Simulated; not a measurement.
# Rocksalt alloy of SrO and BaO (30 of 32 Sr sites exchanged), 64 atoms

PAW, plane waves. PBEsol relaxation of volume and atoms (shape held) at the single k point (¼, ¼, ¼) without its symmetry partners; single points on the relaxed atoms at the Γ point alone, onto which points of the small cell's zone fold. Arrangement: quasirandom. No spin–orbit coupling unless named.

Relaxed structure:

```yaml
crystal:
  lattice:
    - [10.93502, 0.00000, 0.00000]
    - [0.00000, 10.93502, 0.00000]
    - [0.00000, 0.00000, 10.93502]
  atoms:
    - { symbol: O, position: [0.25207, 0.00171, 0.00043] }
    - { symbol: O, position: [0.25076, 0.00037, 0.50041] }
    - { symbol: O, position: [0.26009, 0.49821, 0.00055] }
    - { symbol: O, position: [0.25246, 0.49926, 0.50055] }
    - { symbol: O, position: [0.74848, 0.00949, 0.00021] }
    - { symbol: O, position: [0.74971, 0.00179, 0.50023] }
    - { symbol: O, position: [0.74373, 0.49318, 0.00030] }
    - { symbol: O, position: [0.74878, 0.49814, 0.50038] }
    - { symbol: O, position: [0.98992, 0.25142, 0.00014] }
    - { symbol: O, position: [0.99793, 0.25032, 0.50018] }
    - { symbol: O, position: [0.99789, 0.74778, 0.00038] }
    - { symbol: O, position: [0.99942, 0.74927, 0.50042] }
    - { symbol: O, position: [0.50633, 0.25616, 0.00026] }
    - { symbol: O, position: [0.50162, 0.25142, 0.50023] }
    - { symbol: O, position: [0.50150, 0.73963, 0.00047] }
    - { symbol: O, position: [0.50049, 0.74775, 0.50050] }
    - { symbol: O, position: [0.99991, 0.99979, 0.24979] }
    - { symbol: O, position: [0.00003, 0.00002, 0.75098] }
    - { symbol: O, position: [0.00047, 0.49969, 0.24871] }
    - { symbol: O, position: [0.00052, 0.49995, 0.75225] }
    - { symbol: O, position: [0.50000, 0.99947, 0.24861] }
    - { symbol: O, position: [0.50003, 0.99967, 0.75218] }
    - { symbol: O, position: [0.50044, 0.49949, 0.24228] }
    - { symbol: O, position: [0.50038, 0.49970, 0.75917] }
    - { symbol: O, position: [0.24949, 0.24986, 0.24838] }
    - { symbol: O, position: [0.24950, 0.25013, 0.75197] }
    - { symbol: O, position: [0.24977, 0.74975, 0.24990] }
    - { symbol: O, position: [0.24991, 0.75008, 0.75105] }
    - { symbol: O, position: [0.74957, 0.25013, 0.24136] }
    - { symbol: O, position: [0.74950, 0.25029, 0.75829] }
    - { symbol: O, position: [0.74972, 0.75013, 0.24855] }
    - { symbol: O, position: [0.74983, 0.75035, 0.75209] }
    - { symbol: Ba, position: [0.99827, 0.00186, 0.00032] }
    - { symbol: Ba, position: [0.00003, 0.00006, 0.50032] }
    - { symbol: Ba, position: [0.99764, 0.49811, 0.00032] }
    - { symbol: Ba, position: [0.99996, 0.49980, 0.50033] }
    - { symbol: Ba, position: [0.50196, 0.00263, 0.00028] }
    - { symbol: Ba, position: [0.50019, 0.00005, 0.50033] }
    - { symbol: Ba, position: [0.50030, 0.49983, 0.50014] }
    - { symbol: Ba, position: [0.25249, 0.25196, 0.00030] }
    - { symbol: Ba, position: [0.25022, 0.25015, 0.50031] }
    - { symbol: Ba, position: [0.25194, 0.74825, 0.00032] }
    - { symbol: Ba, position: [0.25019, 0.74986, 0.50032] }
    - { symbol: Ba, position: [0.74991, 0.25010, 0.50051] }
    - { symbol: Ba, position: [0.74814, 0.74772, 0.00037] }
    - { symbol: Ba, position: [0.75000, 0.74989, 0.50033] }
    - { symbol: Ba, position: [0.25034, 0.00028, 0.24979] }
    - { symbol: Ba, position: [0.25031, 0.00023, 0.75085] }
    - { symbol: Ba, position: [0.25178, 0.49989, 0.24840] }
    - { symbol: Ba, position: [0.25175, 0.49991, 0.75219] }
    - { symbol: Ba, position: [0.75000, 0.00176, 0.24846] }
    - { symbol: Ba, position: [0.74997, 0.00164, 0.75222] }
    - { symbol: Ba, position: [0.74838, 0.49824, 0.24694] }
    - { symbol: Ba, position: [0.74829, 0.49830, 0.75378] }
    - { symbol: Ba, position: [0.99836, 0.25015, 0.24844] }
    - { symbol: Ba, position: [0.99836, 0.25013, 0.75219] }
    - { symbol: Ba, position: [0.99988, 0.74977, 0.24978] }
    - { symbol: Ba, position: [0.99987, 0.74975, 0.75088] }
    - { symbol: Ba, position: [0.50187, 0.25176, 0.24694] }
    - { symbol: Ba, position: [0.50179, 0.25181, 0.75363] }
    - { symbol: Ba, position: [0.50023, 0.74836, 0.24838] }
    - { symbol: Ba, position: [0.50020, 0.74827, 0.75223] }
    - { symbol: Sr, position: [0.50136, 0.49870, 0.00027] }
    - { symbol: Sr, position: [0.74879, 0.25140, 0.00033] }
```

Task: What are the mean bond lengths by pair (pairs within 1.2 times the sum of covalent radii, less contacts 15 % beyond the pair's median; cation–cation pairs of compounds aside; long ionic contacts are cut short by that bound)?

Result: Ba–O 2.740 ± 0.030 Å (standard deviation, 180 bonds); O–Sr 2.643 ± 0.006 Å (standard deviation, 12 bonds).

Task: What gap lies between the top filled and the lowest empty level in the single points?

Result: HSE06 3.19 eV (29 s on NVIDIA GB300).
